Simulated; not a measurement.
Level of theory: DFT PBE, scalar-relativistic, plane waves, PAW. Settings: cutoff 420 eV, Γ-centred meshes spaced at most about 0.3 Å⁻¹, and about 0.25 Å⁻¹ or finer for metals (2π included), Gaussian smearing. No spin polarisation.

Each guess is relaxed in cell and atoms at zero pressure, on a coarse mesh first where it starts far from rest and then on a converged one. The steps can't lower the symmetry of the start, but it can rise. Energies are static (0 K, no zero-point motion).

Two unrelaxed guesses for SiNiGe₄:

A. (collinear spin from parallel moments)

```xyz
6
Lattice="0.0000 3.5930 3.5930 3.5930 0.0000 3.5930 3.5930 3.5930 0.0000" Properties=species:S:1:pos:R:3 pbc="T T T"
Si    0.0000    0.0000    0.0000
Ni    1.7965    1.7965    1.7965
Ge    4.4968    2.6891    2.6891
Ge    2.6891    4.4968    2.6891
Ge    2.6891    2.6891    4.4968
Ge    4.4968    4.4968    4.4968
```

B. (collinear spin from parallel moments)

```xyz
6
Lattice="3.9903 0.0000 0.0000 0.0000 3.9903 0.0000 0.0000 0.0000 5.6487" Properties=species:S:1:pos:R:3 pbc="T T T"
Si    1.9951    1.9951    2.8244
Ni    0.0000    0.0000    0.0000
Ge    1.9951    0.0000    4.2166
Ge    0.0000    1.9951    1.4321
Ge    1.9951    0.0000    1.4321
Ge    0.0000    1.9951    4.2166
```

Question: Where do they end, and which end is lower?

Answer: B ends lower, by 0.61 eV/atom. A: F-43m at 15.5 Å³/atom → F-43m at 18.5 Å³/atom; B: P4/mmm at 15.0 Å³/atom → P4/mmm at 17.9 Å³/atom. Counting Ge or Si atoms around Ni (for each partner element, those within 1.25 times its shortest distance or 1.15 times the sum of covalent radii, where it is the nearest in units of that sum or under 1.3; the shortest distance is added where it is long for a bond), the end of A has Ni 12 from 3.2 Å and the end of B has Ni 8. End of A. Conventional cell: a = 7.626 Å. Si is surrounded by 12 Ge at 3.16 Å and 4 Ni at 3.30 Å; Ni is surrounded by 12 Ge at 3.16 Å and 4 Si at 3.30 Å; around Ge lie 6 Ge at 2.69–2.70 Å, 3 Ni at 3.16 Å and 3 Si at 3.16 Å. End of B. Conventional cell: a = 4.208 Å, c = 6.082 Å. Si is surrounded by 8 Ge at 2.67 Å; around Ni lie 8 Ge at 2.53 Å; around Ge lie 2 Ni at 2.53 Å, 2 Si at 2.67 Å, 1 Ge at 2.79 Å, 4 Ge at 2.98 Å and 1 Ge at 3.29 Å.

Ends held by symmetry can be saddle points. Even the lowest of the cells shown lies +0.08 eV/atom against the elements. Some structure types and database cells were kept out of the candidates from the start, so a known form may be missing.
